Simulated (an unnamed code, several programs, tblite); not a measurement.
Energy against volume for GaBAs₂ as one 4-atom ordering (P-4m2) on the zincblende lattice, at fixed shape and fractional coordinates, computed by several methods (PBE and r2SCAN, where shown, with plane waves in the unnamed code); the cell shown is that of r2SCAN. With free coordinates or axes held, a curve is too stiff, and on another method's shape its minimum isn't the method's own volume. The symmetry is P-4m2 (No. 115, tetragonal); conventional cell a = 3.662 Å, c = 5.355 Å, 17.95 Å³ an atom. B is surrounded by 4 As at 2.16 Å; As is surrounded by 2 B at 2.16 Å and 2 Ga at 2.39 Å; Ga is surrounded by 4 As at 2.39 Å. Simulation only: spin-unpolarised, and no claim that this is the phase found in nature. Energies count from each curve's lowest point; fits are third-order Birch-Murnaghan.

```
CELL_PARAMETERS angstrom
3.66157 0.00000 0.00000
0.00000 3.66157 0.00000
0.00000 0.00000 5.35475
ATOMIC_POSITIONS crystal
B 0.00000 0.00000 0.00000
As 0.00000 0.50000 0.21397
Ga 0.50000 0.50000 0.50000
As 0.50000 0.00000 0.78603
```

Q: r2SCAN, on the shape of its own relaxed cell, gives
```csv
V (Å³/atom),E (meV/atom)
16.871,22.17
17.410,5.24
17.948,0.00
18.486,4.71
19.025,17.88
```
What equilibrium volume and bulk modulus follow?

A: V₀ = 17.95 Å³ an atom and B₀ = 98 GPa.

Q: PBE, on the shape of its own relaxed cell, gives
```csv
V (Å³/atom),E (meV/atom)
17.318,20.32
17.870,4.80
18.423,0.00
18.976,4.30
19.528,16.32
```
What equilibrium volume and bulk modulus follow?

A: V₀ = 18.42 Å³ an atom and B₀ = 88 GPa.

GFN2-xTB (tblite), on the shape of the cell shown, as a cluster of 72 atoms at the zone centre:

| V (Å³/atom) | E (meV/atom) |
| --- | --- |
| 15.794 | 347.02 |
| 16.871 | 182.59 |
| 17.948 | 80.00 |
| 19.025 | 23.09 |
| 20.102 | 0.00 |

The lowest point is an end point, so the minimum isn't bracketed.

light PBE (260 eV, its own mesh), on the shape of the cell shown:
```
V (Å³/atom)  E (meV/atom)
     16.512         84.06
     17.230         19.58
     17.948          9.67
     18.666          0.00
     19.384          5.77
     20.102         34.97
```
The points scatter about a smooth fit, as a low cutoff and a light mesh can make them, so no fit is quoted.

GFN1-xTB (tblite), on the shape of the cell shown, as a cluster of 72 atoms at the zone centre:
```csv
V (Å³/atom),E (meV/atom)
15.794,144.05
16.871,43.11
17.948,1.71
19.025,0.00
20.102,25.98
```
This method gives a far smaller gap than DFT in a full basis, or none.
V₀ = 18.52 Å³ an atom and B₀ = 83 GPa.

Spin-orbit coupling is left out.

Wall-clock times, where recorded: PBE single point in the unnamed code (11 runs, 4 atoms), 0.63 to 2.8 s each on 2 threads; r2SCAN single point in the unnamed code (5 runs, 4 atoms), 6 to 6.4 s each on 2 threads. They ran on Arm Neoverse V2. The hosts were shared with other jobs. The unnamed code was a development build.
